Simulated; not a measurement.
Level of theory: DFT PBE, scalar-relativistic, plane waves, PAW. Settings: cutoff 420 eV, Γ-centred meshes spaced at most about 0.3 Å⁻¹, and about 0.25 Å⁻¹ or finer for metals (2π included), Gaussian smearing. No spin polarisation.

These are static total energies at zero pressure.

Compare these two cells of Al2B2N, each relaxed at this level.

1.

```xyz
10
Lattice="4.0991 0.0000 0.0000 -1.3415 4.3860 0.0000 -0.5703 -1.9704 6.9510" Properties=species:S:1:pos:R:3 pbc="T T T"
Al    1.4260   -0.2173    5.4407
Al   -0.1064    0.0662    2.3307
Al    2.2649    2.2367    4.1923
Al    0.6865    2.7704    1.3200
B    -0.7366    0.6692    5.1329
B     1.8846    0.7985    1.8641
B     0.3213    2.0442    5.4650
B     2.7696    2.1242    1.9157
N    -0.0625   -0.3054    4.1802
N     0.1544    0.9061    6.3890
```

2.

```xyz
5
Lattice="2.9766 0.0000 0.0000 -1.4883 2.5778 0.0000 0.0000 0.0000 5.9152" Properties=species:S:1:pos:R:3 pbc="T T T"
Al    0.0000    1.7185    4.7568
Al    1.4883    0.8593    1.1584
B     0.0000    1.7185    2.7309
B     1.4883    0.8593    3.1843
N     0.0000    0.0000    0.0000
```

Question: Which would you expect to be lower, and how large is the difference?

Answer: Cell 2 is lower, by 0.33 eV/atom. Cell 1 has space group P1 (No. 1), 12.5 Å³/atom and no gap on its mesh; cell 2 has space group P-3m1 (No. 164), 9.1 Å³/atom and no gap. Counting B or N atoms around Al (for each partner element, those within 1.25 times its shortest distance or 1.15 times the sum of covalent radii, where it is the nearest in units of that sum or under 1.3; a slash parts the counts of unlike sites), cell 1 has Al 5/6 and cell 2 has Al 7. Cell 1 holds B–B pairs (shortest 1.59 Å); cell 2 holds B–B nets (shortest 1.78 Å). The denser one is the lower, and pressure would at first widen the difference. Origin: cell 1, invented, then shaken at random and relaxed again; cell 2, invented. Shaken at random and relaxed again, cell 2 came back.

Cells without such a test can be saddle points.
